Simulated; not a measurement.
The system is CuO.

```
Cu O
1.0
     2.83633    0.00000    0.00000
    -1.41816    2.45633    0.00000
     0.00000    0.00000    2.76811
Cu O
1 1
Direct
  0.00000 0.00000 0.00000
  0.66667 0.33333 0.50000
```

Measurements of this composition are mostly on another form, of space group No. 15.

```yaml
Program: an electronic-structure code
Task: relaxation of cell and atoms
Functional: LDA
Potentials_or_basis: all-electron LAPW, scalar-relativistic
Basis_error_allowed: 0.002 eV/atom
k_mesh: 9 × 9 × 8
Occupations: fermi-dirac, width 0.05 eV
Spin: no spin polarisation
```

At the start: volume 9.64 Å³/atom.

Problem. How do energy, volume and symmetry change on relaxing?

Solution. Over 6 steps the energy falls by 55.1 meV/atom and the volume is 8.86 Å³/atom (-8.2 %); space group P-6m2 (No. 187, to 0.05 Å).

Step by step:
| step | energy change (eV) | largest force (eV/Å) | volume (Å³) |
| --- | --- | --- | --- |
| 1 | 0.0000 | 0.0000 | 19.29 |
| 2 | -0.0859 | 0.0000 | 18.48 |
| 3 | -0.1090 | 0.0000 | 17.57 |
| 4 | -0.1102 | 0.0000 | 17.72 |
| 5 | -0.1102 | 0.0000 | 17.71 |
| 6 | -0.1102 | 0.0000 | 17.71 |

Final structure:
```
CELL_PARAMETERS angstrom
2.79396 0.00000 0.00000
-1.39698 2.41964 0.00000
0.00000 0.00000 2.61985
ATOMIC_POSITIONS crystal
Cu 0.00000 0.00000 0.00000
O 0.66667 0.33333 0.50000
```

Caveat: the k mesh is thin for a metal, which can move the energy by tens of meV per atom; the run has no spin polarisation.

The LDA cell relaxation behind this (2 atoms in its input) needed 49 s of wall time on one thread of Arm Neoverse V2, with a peak memory of 0.3 GiB. Launch command: `dft run input.yaml --threads 1 --pin off --max-ram 3072MiB --backend cpu --events-out ev --progress --plain --runs-dir out`. The host was shared, so the time is rough. The program was a development build.
